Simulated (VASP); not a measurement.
Runs of VASP 6.6.1 on Si49H20. The cell holds a slab with vacuum, 69 atoms: a = 10.862 Å, b = 10.862 Å, c = 23.428 Å, α = 90.00°, β = 90.00°, γ = 90.00°. The cell was built by a generator and needn't be a form met in nature.

```tsv
level	potentials or basis	grid for exact exchange (PRECFOCK)	screening parameter	gap on the mesh (eV)	largest force (eV/Å)
optB86b-vdW	VASP PAW PBE potentials, release 64 (Si, H)	-	-	(d)	0.38
rev-vdW-DF2	VASP PAW PBE potentials, release 64 (Si, H)	-	-	(a)	0.39
PBEsol	VASP PAW PBE potentials, release 64 (Si, H)	-	-	0.46	(c)
LDA	VASP PAW LDA potentials, release 64 (Si, H)	-	-	(b)	0.39
HSE06+D3(BJ)	VASP PAW PBE potentials, release 64 (Si, H)	Normal	0.2 1/A	1.04	0.58
RPBE+D3(BJ)	VASP PAW PBE potentials, release 64 (Si, H)	-	-	0.53	0.47
RPBE	VASP PAW PBE potentials, release 64 (Si, H)	-	-	0.53	0.44
r2SCAN+rVV10	VASP PAW PBE potentials, release 64 (Si, H)	-	-	0.63	0.48
```

Alike in all rows: task single point; no spin polarisation; cell as given; k mesh 1 × 1 × 1; cutoff (eV) 400; smearing gaussian 0.05 eV.

Task: Fill in the values left out.

Result: (a) 0.50; (b) 0.45; (c) 0.35; (d) 0.51.

Caveats: the PAW data sets were made with another functional, which shifts forces and pressure a little (some runs).

A k mesh can miss the band edges.

Runs at the PBE level aren't shown here.

Timing: 8 timed runs behind this (inputs of 69 atoms) took 98 s to 17 min of wall time each (median 2.1 min), on one NVIDIA H100 GPU, with one MPI rank of AMD EPYC 7R13 (Zen 3). For example: LDA single point, 98 s; RPBE single point, 1.8 min; RPBE+D3(BJ) single point, 2.1 min; HSE06+D3(BJ) single point, 13 min. Each time covers all that its run computed. The hosts and some GPUs were shared, so the times are rough.
